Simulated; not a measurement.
# Relaxing an invented Zr4BeNb3 structure

These are results of DFT PBE, scalar-relativistic, plane waves, PAW, not measurements. Cutoff 420 eV, Gaussian smearing, Γ-centred meshes. Cell and atoms relax first on a coarse mesh, the cell is then made exact in the group found at 0.06 to 0.08 Å, and last on a converged mesh; the steps can't lower the symmetry of their start. No spin polarisation.

The guess for Zr4BeNb3 was made by a generator: species swapped into a database cell of Tl3VSe4 (I-43m, No. 217), with Be on the V sites, Nb on the Tl sites and Zr on the Se sites. The dimensions are guesses.

```
Zr Be Nb
1.0
    -3.21444    3.21444    3.21444
     3.21444   -3.21444    3.21444
     3.21444    3.21444   -3.21444
Zr Be Nb
4 1 3
Direct
  0.66379 0.66379 0.66379
  0.33621 0.00000 0.00000
  0.00000 0.33621 0.00000
  0.00000 0.00000 0.33621
  0.00000 0.00000 0.00000
  0.50000 0.50000 0.00000
  0.50000 0.00000 0.50000
  0.00000 0.50000 0.50000
```

The zero of energy is the elements' standard structures at the same level; no fitted shifts are applied.

Q: Which structure results?

A: The symmetry goes from I-43m (No. 217) to Im-3m (No. 229). The volume per atom grows by 17.0 %, from 16.6 to 19.4 Å³. The shortest distance goes from 1.87 Å (Zr–Be) to 2.93 Å (Zr–Be and Zr–Nb). The end is written in a standard setting, so origin, axes and order of atoms can differ from the start's. Conventional cell: a = 6.774 Å. Zr is surrounded by 2 Be at 2.93 Å, 6 Nb at 2.93 Å and 6 Zr at 3.39 Å; Be has 8 Zr at 2.93 Å and 6 Nb at 3.39 Å; Nb is surrounded by 8 Zr at 2.93 Å, 2 Be at 3.39 Å and 4 Nb at 3.39 Å.

```xyz
8
Lattice="-3.3869 3.3869 3.3869 3.3869 -3.3869 3.3869 3.3869 3.3869 -3.3869" Properties=species:S:1:pos:R:3 pbc="T T T"
Zr    1.6935    1.6935    1.6935
Zr   -1.6935    1.6935    1.6935
Zr    1.6935   -1.6935    1.6935
Zr    1.6935    1.6935   -1.6935
Be    0.0000    0.0000    0.0000
Nb    0.0000    0.0000    3.3869
Nb    0.0000    3.3869    0.0000
Nb    3.3869    0.0000    0.0000
```

Q: How does it come out in energy, and is it a metal?

A: The formation energy is +0.15 eV/atom and the gap on the 6×6×6 mesh of the 8-atom cell is 0 eV (a metal).

It can't be a ground state, since the elements alone are lower.

The last run used Gaussian smearing of 0.10 eV. A later test with randomly moved atoms ended 8 meV/atom lower on a coarse mesh, in R32 at a loose tolerance, which is no clear verdict on its stability. Another cell of the same search, in P4/mmm, lies 58 meV/atom lower, so this cell isn't the stable form at this level.

Wall-clock times with 8 atoms in the input, where recorded: PBE single point, 22 s; PBE cell relaxation (3 runs), 38 s to 2.7 min each. They ran on one thread of Arm Neoverse V1. Launch command: `dft run input.yaml --threads 1 --pin off --max-ram 2560MiB --backend cpu --events-out ev --progress --plain --runs-dir out`. This isn't a like-for-like benchmark. The hosts were shared, so the times are rough. The program was a development build.
